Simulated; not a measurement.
input.yaml

```yaml
crystal:
  lattice:
    - [2.7130360389, 0.0, 0.0]
    - [0.0, 2.7130360389, 0.0]
    - [0.0, 0.0, 2.7130360389]
  atoms:
    - { symbol: Ga, position: [0.0, 0.0, 0.0] }
hamiltonian:
  xc: revpbe
  pseudopotentials:
    kind: paw
    paw:
      Ga: "pseudopotentials/Ga.paw"
basis:
  ecutwfc: 420
  fft_grid_basis: typed
kpoints:
  mp_grid: { grid: [13, 13, 13], shift: [0, 0, 0] }
magnetization:
  spin_polarized: false
scf:
  occupations: { method: fermi_dirac, width: 0.1 }
  lower_state_search: "off"
output:
  stress: true
```

Terminal output

```
Engine: dft, aarch64-unknown-linux-gnu
Pseudopotentials: kind: paw
Pseudopotential: Ga, paw, valence charge 13, recommended cutoff 420 eV (normal) 
Functional definition: revPBE
  parameter kappa = 1.245
  parameter beta = 0.06672455060314922
  exchange = pbe_x(kappa = kappa, mu = beta*pi^2/3)
  correlation = pbe_c(beta = beta)
Crystal: 1 atoms, lattice volume = 19.969 Å³
Basis set: ecut = 420 eV, 389 PW (Γ)
Bands: 11, of which v1, the nominal top of the filled ones, is band 7 counted from 1 (6 counted from 0)
Symmetry: 48 space group operations
Space group: Pm-3m (ITA 221), of the structure as read, at distance tolerance 2.7e-5 Å
k-points: 84 of 2197
Non-local potential: Ga, projectors of the file, l = 0: 2, l = 1: 2, l = 2: 3, l = 3: 1
PAW form: soft (Blöchl's): semilocal exchange-correlation on the pseudo side does not see the compensation charge
PAW frozen core: Ga, regenerated for the run's functional, and the local potential with it (the file was generated under x = pbe(κ = 0.804, μ = 0.2195149727645171), c = pbe(β = 0.06672455060314922))
PAW one-centre angular grid: Ga, 590 points (default); XC on 64 Gauss nodes
Initial density: superposition of atomic densities (neutral atoms: chi_scale 0, normalization atom), corrected by the library's trained network
Initial wavefunctions: pseudopotential atomic-orbital guess
Functional: x = revpbe(κ = 1.245, μ = 0.2195149727645171), c = pbe(β = 0.06672455060314922)
SCF iter   1: F=—  HF=-3786.914378 eV  |F-HF|=—  |Δ(HF+E_count)|=         —  Δρ=2.81e-3  dr2=5.94e-4  ethr=1.77e-3  ⟨swp⟩=5.1  Hψ=5462  notcnv=0
SCF iter   2: F=—  HF=-3786.913951 eV  |F-HF|=—  |Δ(HF+E_count)|=   4.27e-4  Δρ=6.03e-4  dr2=5.97e-5  ethr=4.57e-6  ⟨swp⟩=2.0  Hψ=2034  notcnv=0
SCF iter   3: F=—  HF=-3786.913931 eV  |F-HF|=—  |Δ(HF+E_count)|=   1.99e-5  Δρ=4.58e-4  dr2=2.05e-5  ethr=4.59e-7  ⟨swp⟩=2.0  Hψ=1347  notcnv=0  defer=3
SCF iter   4: F=—  HF=-3786.913936 eV  |F-HF|=—  |Δ(HF+E_count)|=   5.43e-6  Δρ=8.80e-5  dr2=7.22e-7  ethr=1.58e-7  ⟨swp⟩=2.0  Hψ=1018  notcnv=0  defer=3
iter 5 did not close the SCF: its close was put off for the readings that it lacked (scf_convergence_deferred on its scf_iter line)
SCF iter   5: F=-3786.913936 eV  HF=-3786.913936 eV  |F-HF|=4.45e-9  |Δ(HF+E_count)|=   3.05e-7  Δρ=5.45e-6  dr2=4.69e-9  ethr=5.55e-9  ⟨swp⟩=2.0  Hψ=1375  notcnv=0
SCF iter   6: F=-3786.913936 eV  HF=-3786.913936 eV  |F-HF|=1.10e-9  |Δ(HF+E_count)|=   6.33e-9  Δρ=2.45e-6  dr2=6.58e-10  ethr=3.61e-11  ⟨swp⟩=1.8  Hψ=2762  notcnv=0
SCF 1 converged in 6 iterations: F = -3786.913936 eV  dr2 = 6.58e-10
SCF converged after 6 iterations
Free energy (F): -3786.913936 eV
Harris-Foulkes:  -3786.913936 eV  (|F-HF|=1.10e-9)
Internal energy: -3786.895065 eV  (E = F + TS)
E sigma→0 (E₀):  -3786.904501 eV
Entropy (-TS):   -0.018872 eV (-18.872 meV/atom)
Fermi energy:    8.831821 eV
--- Per-component energies (eV) ---
  E_band       = -45.668066
  E_kinetic    = 114.529961
  E_local      = -1864.634589  (includes V_loc(G=0)·N_el)
  E_nonlocal   = 421.939423
  E_hartree    = 872.557060
  E_xc         = -69.258667
  E_vxc        = -57.827421  (∫ρ·V_xc dr)
  E_paw        = -1989.438692  (= ΣΔE_a)
  E_vpaw       = -404.790979  (= ΣTr[D̂ρ^β])
  E_aug_tail   = -0.000113  (compensation charges beyond the density's cutoff)
  E_ewald      = -1272.500080
  E_core_change = -0.089369  (= ΣΔE_core)
  E_smearing   = -0.018872  (= −TS)
  E_closure    = -0.000000  (closes the sum)
  Σ components = -3786.913936   (vs F -3786.913936, Δ=0.00e0)
--- Stress (GPa, compression-positive) ---
        1.687070       0.000000       0.000000
       -0.000000       1.687070       0.000000
        0.000000       0.000000       1.687070
  P = ⅓ Tr σ = 1.6871 GPa (16.871 kbar)
```

Time and hardware: the revPBE equation of state behind this took 0.58 s on 2 threads of Arm Neoverse V2. The host was shared, so the time is rough. The program was a development build.
